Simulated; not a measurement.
The elements of this relaxed trial crystal are hidden behind letters.

```
lattice vectors (Å)
  -1.7008    1.7008    7.2830
   1.7008   -1.7008    7.2830
   1.7008    1.7008   -7.2830
fractional positions
X 0.5000 0.5000 0.0000
Z 0.8415 0.8415 0.0000
Z 0.1585 0.1585 0.0000
Q 0.4343 0.9343 0.5000
Q 0.0657 0.5657 0.5000
Q 0.7500 0.2500 0.5000
```

Method: DFT PBE, scalar-relativistic, plane waves, PAW. Settings of the last relaxation (6-atom cell): 420 eV, 14×14×14 k points, Gaussian smearing of 0.02 eV, no spin polarisation.

```
Space group                                 : I-4m2 (No. 119)
Conventional cell                           : a = 3.402 Å, c = 14.566 Å
Volume per atom                             : 14.05 Å³
Density                                     : 5.88 g/cm³
Formation energy                            : −0.304 eV/atom
Gap on the 14×14×14 mesh of the 6-atom cell : 0.42 eV
```

Energies are uncorrected and count from the elements' standard states at the same level.

**Question.** X is a p-block element of period 3, Z is a p-block element of period 5 and Q is a p-block element of period 2. Which elements are they?

**Answer.** X = Al, Z = In, Q = N, so the formula is AlIn2N3. Density times volume gives a mean mass of 5.88 × 14.05/1.6605 = 49.8 u per atom, and this set has 49.8 u. Al is surrounded by 4 N at 1.95 Å; In is surrounded by 4 N at 2.16–2.17 Å; around N on a site of symmetry 2mm lie 2 Al at 1.95 Å and 2 In at 2.17 Å; 1 more site not described. Other sets within the hints have nearly the same mass, so mass alone doesn't settle it; this one was computed.

Kohn–Sham gaps at this level usually fall short of measured ones. A structure relaxed within its symmetry needn't be a true minimum.

Wall time of the runs with 6 atoms in the input, where recorded: PBE single point (2 runs), 12 to 52 s each; PBE cell relaxation (2 runs), 1.7 to 5.1 min each. They ran on one thread of Intel Xeon at 2.5 GHz (Skylake/Cascade Lake). Launch command: `dft run input.yaml --threads 1 --pin off --max-ram 2560MiB --backend cpu --events-out ev --progress --plain --runs-dir out`. This isn't a like-for-like benchmark. The hosts were shared, so the times are rough. The program was a development build.
